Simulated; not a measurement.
The calculation used an electronic-structure code, DFT PBE, scalar-relativistic, plane waves, PAW. Settings: cutoff 420 eV, Γ-centred meshes spaced at most about 0.3 Å⁻¹, and about 0.25 Å⁻¹ or finer for metals (2π included), Gaussian smearing. No spin polarisation in the final relaxations.

All energies are static (0 K, no zero-point motion). All come from trial cells, and lower structures may exist.

Question: Which of these relaxed structures of Ti4N3O is the lowest in energy?
A.

Space group P4/mmm (No. 123). a = 3.011 Å, b = 3.011 Å, c = 8.520 Å, α = 90.00°, β = 90.00°, γ = 90.00°
```tsv
atom	site	symmetry	x	y	z
Ti	1a	4/mmm	0.0000	0.0000	0.0000
Ti	2h	4mm	0.5000	0.5000	0.2599
Ti	1b	4/mmm	0.0000	0.0000	0.5000
N	2g	4mm	0.0000	0.0000	0.2483
N	1d	4/mmm	0.5000	0.5000	0.5000
O	1c	4/mmm	0.5000	0.5000	0.0000
```

B.

Space group P-6m2 (No. 187). a = 5.782 Å, b = 5.782 Å, c = 2.719 Å, α = 90.00°, β = 90.00°, γ = 120.00°
| atom | site | symmetry | x | y | z |
| --- | --- | --- | --- | --- | --- |
| Ti | 1a | -6m2 | 0.0000 | 0.0000 | 0.0000 |
| Ti | 3j | mm2 | 0.0122 | 0.5061 | 0.0000 |
| N | 3k | mm2 | 0.6658 | 0.8329 | 0.5000 |
| O | 1f | -6m2 | 0.6667 | 0.3333 | 0.5000 |

Answer: A. It has N and O ordered on rock salt sites, space group P4/mmm (No. 123); the next, B, with N and O ordered on tungsten carbide sites, space group P-6m2 (No. 187), lies 206 meV/atom higher. Counting N or O atoms around Ti (for each partner element, those within 1.25 times its shortest distance or 1.15 times the sum of covalent radii, where it is the nearest in units of that sum or under 1.3), the lowest and the next both have Ti 6.

With atoms moved at random, P4/mmm came back. Other cells relaxed within their symmetry can be saddle points. Some types were kept out of the candidates beforehand, so the set may lack a known form.

Of two of the runs behind this (PBE cell relaxation; inputs of 8 atoms), the shorter needed 2 min of wall time and the longer 3 min, on one thread of Intel Xeon at 2.7 GHz. Launch command: `dft run input.yaml --threads 1 --pin off --max-ram 2560MiB --backend cpu --events-out ev --progress --plain --runs-dir out`. The hosts were shared with other jobs. The program was a development build.
